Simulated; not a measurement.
GdCu₅: settings compared

Run with:

```bash
dft run input.yaml --threads 1 --pin off --max-ram 2560MiB --backend cpu --events-out ev --progress --plain --runs-dir out
```

The input file (plane waves):

```yaml
crystal:
  lattice:
    - [5.073755, -0.040454, 0.021122]
    - [-2.571912, 4.454321, 0.018732]
    - [0.01737, 0.027816, 4.197007]
  atoms:
    - { symbol: Cu, position: [0.50475, 0.988086, 0.489556] }
    - { symbol: Cu, position: [0.475202, 0.477951, 0.558288] }
    - { symbol: Cu, position: [0.010844, 0.497591, 0.501054] }
    - { symbol: Cu, position: [0.301747, 0.646537, 0.025595] }
    - { symbol: Cu, position: [0.674608, 0.346272, 0.022255] }
    - { symbol: Gd, position: [0.004376, 0.004389, 0.002859], spin: 7.1 }
kpoints:
  mp_grid: { grid: [4, 4, 4], shift: [0.0, 0.5, 0.5] }
magnetization:
  spin_polarized: true
scf:
  occupations: { method: fermi_dirac }
hamiltonian:
  pseudopotentials: { kind: paw }
  xc: pbe
  hubbard:
    projectors: all-electron-ortho-atomic
    sites: [{ species: Gd, l: f, u_eff: 3.59 }]
basis:
  ecutwfc: 420
output:
  forces: true
  stress: true
  eigenvalues: true
  write_density: true
  write_potential: true
  elf: true
  volumetric_format: npy
```

Origin of the cell: a strained cell with displaced atoms, so it need not be a known compound.

The smearing width isn't typed, so it takes its default of 0.1 eV.

Output of this run (shortened):

```
Cu: projections on atomic orbitals take those of the free atom [Ne] 3s2 3p6 3d10 4s1, of charge +0.00 (hamiltonian.pseudopotentials.projection_atoms); the dataset's partial waves leave at mos […]
Gd: projections on atomic orbitals take those of the free atom [Kr 4d10] 4f7 5s2 5p6 5d1 6s2, of charge +0.00 (hamiltonian.pseudopotentials.projection_atoms); the dataset's partial waves leav […]
Pseudopotentials: kind: paw
Pseudopotential: Cu, paw, valence charge 19, recommended cutoff 420 eV (normal), Cu.paw
Pseudopotential: Gd, paw, valence charge 18, recommended cutoff 420 eV (normal), Gd.paw
Functional definition: PBE
  exchange = pbe_x(kappa = kappa, mu = beta*pi^2/3)
  correlation = pbe_c(beta = beta)
Crystal: 6 atoms, lattice volume = 94.410 Å³
Basis set: ecut = 420 eV, 1853 PW (Γ), exchange–correlation on 72×72×60 points (8 copies of the dense FFT grid, shifted against one another)
Bands: 73, of which v1, the nominal top of the filled ones, is band 57 counted from 1 (56 counted from 0)
Symmetry: 1 space group operations
[… 8 lines left out …]
Initial density: superposition of atomic densities (chi_scale 0.1, normalization cell, long waves kept (reshape's long-wave potential 0.00 eV rms))
Starting moments: Σ|m| = 7.1 μB on 1 of 6 sites
Functional: x = pbe(κ = 0.804, μ = 0.219515), c = pbe(β = 0.066725)
SCF iter   1: F=—  HF=-42475.997616 eV  Δρ=2.47e-1  dr2=1.85e2  dr2_m=8.54e-2  M=7.388 μB ∫|m|=7.543 μB  defer=70
SCF iter   2: F=—  HF=-42463.191047 eV  Δρ=6.75e-2  dr2=6.12e0  dr2_m=1.20e-1  M=7.180 μB ∫|m|=7.193 μB  defer=113
SCF iter   3: F=—  HF=-42459.133243 eV  Δρ=2.30e-2  dr2=1.89e0  dr2_m=8.27e-2  M=7.212 μB ∫|m|=7.236 μB  defer=228
SCF iter   4: F=—  HF=-42458.488409 eV  Δρ=1.68e-2  dr2=7.86e-1  dr2_m=5.08e-2  M=7.247 μB ∫|m|=7.274 μB  defer=199
SCF iter   5: F=—  HF=-42458.755172 eV  Δρ=2.00e-2  dr2=7.57e-1  dr2_m=2.08e-2  M=7.284 μB ∫|m|=7.310 μB  defer=199
[… 8 lines left out …]
SCF iter  14: F=—  HF=-42458.838210 eV  Δρ=4.72e-5  dr2=4.60e-6  dr2_m=3.53e-8  M=7.329 μB ∫|m|=7.363 μB  defer=199
SCF iter  15: F=—  HF=-42458.838210 eV  Δρ=2.45e-5  dr2=2.23e-6  dr2_m=2.07e-8  M=7.329 μB ∫|m|=7.363 μB  defer=199
SCF iter  16: F=—  HF=-42458.838211 eV  Δρ=3.26e-5  dr2=2.56e-6  dr2_m=4.91e-9  M=7.329 μB ∫|m|=7.364 μB  defer=199
SCF iter  17: F=—  HF=-42458.838210 eV  Δρ=1.16e-5  dr2=3.84e-7  dr2_m=6.94e-10  M=7.329 μB ∫|m|=7.364 μB  defer=199
SCF iter  18: F=-42458.838210 eV  HF=-42458.838210 eV  Δρ=4.79e-6  dr2=9.39e-8  dr2_m=1.12e-9  M=7.330 μB ∫|m|=7.364 μB
SCF 1 converged in 18 iterations: F = -42458.838210 eV  dr2 = 9.39e-8
SCF converged after 18 iterations
Magnetization: 7.3295 μB (60.1648 up, 52.8352 down)
Absolute magnetization: 7.3766 μB (∫|ρ↑−ρ↓|, with the PAW one-centre terms)
Spin contamination: 0.0710 ħ² per cell (⟨S²⟩ above its minimum at these occupations)
Per-site moments (μB) at R_I (Å): [(0.006453, 1.026109), (0.012778, 0.999371), (0.013984, 0.970079), (0.003704, 0.970079), (0.004567, 1.008937), (7.053391, 1.177587)]
Free energy (F): -42458.838210 eV
Harris-Foulkes:  -42458.838210 eV  (|F-HF|=7.29e-8)
Internal energy: -42458.726800 eV  (E = F + TS)
E sigma→0 (E₀):  -42458.782505 eV
Entropy (-TS):   -0.111410 eV (-18.568 meV/atom)
Fermi energy:    14.723419 eV
--- Per-component energies (eV) ---
  E_band       = -2004.736328
  E_kinetic    = 1901.270326
  E_local      = -25252.867158  (includes V_loc(G=0)·N_el)
  E_nonlocal   = 2227.012958
  E_hartree    = 11156.737109
  E_xc         = -680.978595
  E_vxc        = -830.458186  (∫ρ·V_xc dr)
  E_hubbard    = 0.070053  (on-site DFT+U / exact-exchange correction)
  E_vhub       = -12.486297  (the Hubbard potential's part of the band-sum identity)
  E_paw        = -14756.453215  (= ΣΔE_a)
  E_vpaw       = -2350.715300  (= ΣTr[D̂ρ^β])
  E_aug_tail   = 0.001497  (compensation charges beyond the density's cutoff)
  E_ewald      = -17053.519775
  E_smearing   = -0.111410  (= −TS)
[… 5 lines left out …]
  atom   3  Cu    -0.839766    -0.320383     0.621251
  atom   4  Cu     0.515256     0.406496    -0.453699
  atom   5  Cu     0.110225    -0.202950    -0.018478
  atom   6  Gd    -0.272711    -0.268962     0.019274
  max |Σ_I F_I| component: 3.13e-5 eV/Å
--- Stress (GPa, compression-positive) ---
       -1.324236       0.551312      -0.385603
        0.551312      -1.693683      -0.780351
       -0.385603      -0.780351      -1.838278
  P = ⅓ Tr σ = -1.6187 GPa (-16.187 kbar)
Occupation matrices written to <dir>
```

The same input was run again with these changes:

1. `scf.eigensolver.kind` default → davidson; `basis.precision` default → f64
2. `scf.occupations.method` fermi_dirac → cold; `scf.occupations.width` default → 0.2
3. `kpoints.mp_grid.shift` [0.0, 0.5, 0.5] → [0.5, 0.5, 0.5]
4. `crystal.symmetry` default → { detect: false }

```tsv
run	end	SCF iterations	P (GPa)	max force component (eV/Å)	moment (μB)	ΔE(σ→0) (meV/atom)
base	converged	18	-1.62	0.840	7.33	0
1	converged	20	-1.62	0.840	7.33	0.00
2	converged	21	-1.62	0.838	7.34	0.29
3	converged	18	-1.64	0.850	7.35	0.52
4	converged	18	-1.62	0.840	7.33	0.00
```

Energies are compared only where functional, datasets, charge and starting cell are the same.

Caveats of the base run: no spin-orbit coupling, though heavy elements are present; one start, so the magnetic state may not be the lowest; the k mesh is coarse if the cell is a metal.

Run 2: wide smearing.

The base run ran for 100 s on 1 thread of Intel(R) Xeon(R) Platinum 8259CL CPU @ 2.50GHz (Skylake/Cascade Lake), with other jobs on the host, peak memory 0.79 GiB, from the program's own first density.
